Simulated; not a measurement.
Theory: DFT PBE, scalar-relativistic, plane waves, PAW. All cells share a 420 eV cutoff and Γ-centred k meshes spaced at most about 0.3 Å⁻¹ (about 0.25 or finer for metals, 2π included). No spin polarisation.

These are static total energies at zero pressure.

Two forms of Mg3PtCl were relaxed alike.

A.

```
Mg Pt Cl
1.0
     5.07390    0.00000    0.00000
     0.00000    5.07390    0.00000
     0.00000    0.00000    5.07390
Mg Pt Cl
3 1 1
Direct
  0.50000 0.00000 0.50000
  0.00000 0.50000 0.50000
  0.50000 0.50000 0.00000
  0.50000 0.50000 0.50000
  0.00000 0.00000 0.00000
```

B.

```
Mg Pt Cl
1.0
     4.68556    0.00000    0.00000
     0.00000    4.68556    0.00000
     0.00000    0.00000    4.68556
Mg Pt Cl
3 1 1
Direct
  0.00000 0.50000 0.50000
  0.50000 0.00000 0.50000
  0.50000 0.50000 0.00000
  0.00000 0.00000 0.00000
  0.50000 0.50000 0.50000
```

**Question.** Which arrangement of the elements on these sites is preferred, and by what margin?

**Answer.** A is lower, by 0.48 eV/atom. The two share one framework of sites and differ in which element sits where. A has the antiperovskite type, space group Pm-3m (No. 221), 26.1 Å³/atom and no gap on its mesh; B has the antiperovskite type, space group Pm-3m (No. 221), 20.6 Å³/atom and no gap. Counting Mg or Pt atoms around Cl (for each partner element, those within 1.25 times its shortest distance or 1.15 times the sum of covalent radii, where it is the nearest in units of that sum or under 1.3; the shortest distance is added where it is long for a bond), A has Cl 12 from 3.6 Å and B has Cl 6. The lower one is the more open, so pressure narrows the difference. In A, around Mg lie 2 Pt at 2.54 Å, 4 Cl at 3.59 Å and 8 Mg at 3.59 Å; around Pt lie 6 Mg at 2.54 Å; Cl has 12 Mg at 3.59 Å (long contacts). In B, around Mg lie 2 Cl at 2.34 Å, 4 Pt at 3.31 Å and 8 Mg at 3.31 Å; around Pt lie 12 Mg at 3.31 Å; Cl has 6 Mg at 2.34 Å. Both come from invented guesses.

Spin–orbit coupling, which can matter for Pt, is left out. A magnetic state wasn't ruled out in cells without spin, among them Pm-3m at 26.1 Å³/atom, Pm-3m at 20.6 Å³/atom. Cells relaxed within their symmetry can be saddle points.
